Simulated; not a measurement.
# Structures of ZrP3: which is lowest?

Plane-wave DFT with scalar-relativistic PAW potentials, cutoff 420 eV, Γ-centred meshes chosen by cell and gap, Gaussian smearing with energies taken to zero width. Every cell was relaxed (cell and atoms) in a run of its own, within the symmetry of its start. Functional: PBE.

Relaxed structures (starts from databases or built by putting these elements on another compound's sites):
A. Pm-3n, 8 atoms in the computed cell, a = 5.038 Å; sites (symmetry × multiplicity) Zr m-3. × 2, P -4m.2 × 6; start: built
B. Pm-3m, 4 atoms in the computed cell, a = 4.013 Å; sites (symmetry × multiplicity) Zr m-3m × 1, P 4/mm.m × 3; start: built
C. R-3m, 4 atoms in the computed cell, a = 8.563 Å, c = 3.767 Å; sites (symmetry × multiplicity) Zr -3m × 3, P .2/m × 9; start: built
D. P6_3/mmc, 8 atoms in the computed cell, a = 4.385 Å, c = 8.855 Å; sites (symmetry × multiplicity) Zr -6m2 × 2, P -6m2 × 2 + 3m. × 4; start: built

Problem. Rank them by energy. Could pressure change the order?

Solution.
| structure | group | E − E(lowest) (meV/atom) | V (Å³/atom) | gap on mesh (eV) |
| --- | --- | --- | --- | --- |
| A | Pm-3n | 0.0 | 15.98 | 0.00 |
| D | P6_3/mmc | 125 | 18.43 | 0.00 |
| B | Pm-3m | 208 | 16.16 | 0.00 |
| C | R-3m | 394 | 19.94 | 0.00 |

A is lowest, 125 meV/atom under D. The lowest is also the densest of these, so pressure wouldn't bring one of the others in at first order. Other structures may lie lower than all of these, and vibrations aren't counted.

Cost: 4 timed runs behind this (PBE cell relaxation; inputs of 4 to 8 atoms) took 32 s to 2 min of wall time each, on one thread of Arm Neoverse V1. Launch command: `dft run input.yaml --threads 1 --pin off --max-ram 2560MiB --backend cpu --events-out ev --progress --plain --runs-dir out`. The hosts were shared with other jobs. The program was a development build.
